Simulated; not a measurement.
**An added Mg started as a split pair with a Zn atom in zincblende ZnS, 65 atoms, charge 0**

All numbers come from an electronic-structure code (PAW, plane waves, no spin–orbit coupling) at the single k point (¼, ¼, ¼) without its symmetry partners. The atoms were relaxed with PBEsol in a fixed cell; other functionals are single points on those atoms unless said otherwise. The valence top and gap of the host come from its small cell on a dense mesh, with the band extrema sought between the mesh points, lined up by the mean potential, PBEsol gap 2.09 eV, r²SCAN gap 2.79 eV.

Relaxed structure:

```
Zn S Mg
1.0
    10.71254    0.00000    0.00000
     0.00000   10.71254    0.00000
     0.00000    0.00000   10.71254
Zn S Mg
32 32 1
Cartesian
  0.0286 0.0313 0.0317
  10.7006 10.7038 5.3696
  10.7105 5.3727 10.7098
  10.6936 5.4043 5.4024
  5.3696 0.0003 10.7089
  5.4010 10.6976 5.4020
  5.4051 5.4080 10.6852
  3.9122 3.9120 3.9439
  2.6892 2.6921 10.7013
  2.6034 2.6085 5.5249
  2.7009 8.0757 0.0060
  2.6689 8.1226 5.3941
  8.0734 2.7040 0.0052
  8.1189 2.6723 5.3937
  8.0555 8.0582 0.0253
  8.0725 8.0757 5.3812
  2.6873 10.7090 2.6888
  2.7015 10.7107 8.0857
  2.6428 5.5097 2.6266
  2.6695 5.3951 8.1118
  8.0768 0.0060 2.7028
  8.0520 0.0271 8.0547
  8.1197 5.3988 2.6665
  8.0772 5.3835 8.0760
  10.7055 2.6904 2.6888
  10.7078 2.7045 8.0854
  0.0039 8.0788 2.7027
  0.0241 8.0550 8.0549
  5.5086 2.6444 2.6230
  5.3918 2.6729 8.1117
  5.3959 8.1233 2.6664
  5.3805 8.0800 8.0757
  1.3641 1.3674 1.3610
  1.2849 1.2878 6.7746
  1.3033 6.7577 1.3069
  1.3619 6.7230 6.7176
  6.7565 1.3048 1.3052
  6.7200 1.3651 6.7178
  6.7192 6.7225 1.3607
  6.7710 6.7739 6.7747
  4.0492 4.0511 1.2425
  3.9734 3.9770 6.8711
  4.0298 9.4089 1.3265
  4.0376 9.3984 6.7419
  9.4057 4.0330 1.3267
  9.3950 4.0403 6.7420
  9.3947 9.3968 1.3479
  9.3900 9.3928 6.7313
  4.0396 1.2562 4.0509
  4.0322 1.3307 9.4026
  3.9807 6.8911 3.9788
  4.0365 6.7445 9.3905
  9.4051 1.3294 4.0320
  9.3896 1.3451 9.3996
  9.3939 6.7442 4.0389
  9.3949 6.7309 9.3967
  1.2519 4.0424 4.0517
  1.3276 4.0351 9.4026
  1.3261 9.4084 4.0318
  1.3423 9.3922 9.4000
  6.8867 3.9835 3.9781
  6.7415 4.0393 9.3905
  6.7412 9.3972 4.0391
  6.7282 9.3975 9.3963
  5.3928 5.3970 5.3812
```

Chemical potentials μ are those of reference phases of the elements at zero temperature by the same functional (the usual solids, diamond for C, grey Sn, and the molecules H2, N2, O2, F2, Cl2, Br2 and S8).

```tsv
functional	E(defect) − E(host) − Σ nμ + q·E_VBM (eV)	monopole (eV)	alignment (eV)	formation energy at E_F = VBM (eV)	moment (μB)	wall time, shared host
PBEsol	2.38	0.00	0.00	2.38	0 (no spin)	33 s on NVIDIA H100 (relaxation)
```

Q: Estimate the formation energy and moment that r²SCAN gives on these atoms.

A: 2.87 eV at E_F = VBM, moment 0 (no spin).

r²SCAN one-electron levels near the gap (the ten most localised at most), from the host's valence top:

```tsv
level (eV)	spin	filling	atoms sharing it	element of the atom with most weight
-0.08	both	2.00	50.2	spread
-0.08	both	2.00	50.2	spread
2.09	both	2.00	7.6	Zn
```

All elements are taken at their own reference at once; growth conditions shift these energies, within the limits that competing phases set.

One k point and a cell of this size can leave errors of several tenths of an eV in such numbers.
